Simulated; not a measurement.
Method: DFT PBE, scalar-relativistic, plane waves, PAW, and for the lanthanide a 4f-in-core norm-conserving potential. Settings: cutoff 660 eV, Γ-centred meshes spaced at most about 0.3 Å⁻¹, and about 0.25 Å⁻¹ or finer for metals (2π included), Gaussian smearing. No spin polarisation in the final relaxations.

These are static total energies at zero pressure. All come from trial cells, and lower structures may exist.

Question: Which of these relaxed structures of Nd3Au is the lowest in energy?
A.

Space group Fm-3m (No. 225). a = 7.665 Å, b = 7.665 Å, c = 7.665 Å, α = 90.00°, β = 90.00°, γ = 90.00°
```csv
atom,site,symmetry,x,y,z
Nd,8c,-43m,0.2500,0.7500,0.7500
Nd,4b,m-3m,0.5000,0.0000,0.0000
Au,4a,m-3m,0.0000,0.0000,0.0000
```

B.

Space group P-6m2 (No. 187). a = 3.893 Å, b = 3.893 Å, c = 10.061 Å, α = 90.00°, β = 90.00°, γ = 120.00°
```csv
atom,site,symmetry,x,y,z
Nd,1a,-6m2,0.0000,0.0000,0.0000
Nd,2i,3m.,0.6667,0.3333,0.7042
Au,1b,-6m2,0.0000,0.0000,0.5000
```

C.

Space group Pm-3n (No. 223). a = 6.143 Å, b = 6.143 Å, c = 6.143 Å, α = 90.00°, β = 90.00°, γ = 90.00°
```
atom  site  symmetry       x       y       z
  Nd    6c     -4m.2  0.2500  0.0000  0.5000
  Au    2a      m-3. 0.0000  0.0000  0.0000
```

D.

Space group Pm-3m (No. 221). a = 4.864 Å, b = 4.864 Å, c = 4.864 Å, α = 90.00°, β = 90.00°, γ = 90.00°
```tsv
atom	site	symmetry	x	y	z
Nd	3c	4/mm.m	0.5000	0.5000	0.0000
Au	1a	m-3m	0.0000	0.0000	0.0000
```

Answer: B. It has space group P-6m2 (No. 187); the next, D, with the Cu3Au (L1_2) type, space group Pm-3m (No. 221), lies 50 meV/atom higher. Counting all near atoms (those within 1.25 times the shortest distance at each site; a plus sign parts nearer from farther groups; a slash parts the counts of unlike sites), the lowest has Nd 3+3/12, Au 6 and the next has Nd 12, Au 12.

Spin–orbit coupling, which can matter for Au, is left out. A magnetic state wasn't ruled out in cells without spin, among them P-6m2, Fm-3m. Cells relaxed within their symmetry can be saddle points. Some structure types and database cells were kept out of the candidates from the start, so a known form may be missing.

The lanthanide is trivalent by construction, without f bands, f moments or other valences.

Run times: 4 of the runs behind this (PBE cell relaxation; inputs of 4 to 8 atoms) took 74 s to 4.6 min of wall time each, on one thread of Intel Xeon at 2.7 GHz. Launch command: `dft run input.yaml --threads 1 --pin off --max-ram 2560MiB --backend cpu --events-out ev --progress --plain --runs-dir out`. The hosts were shared, and the program was a development build.
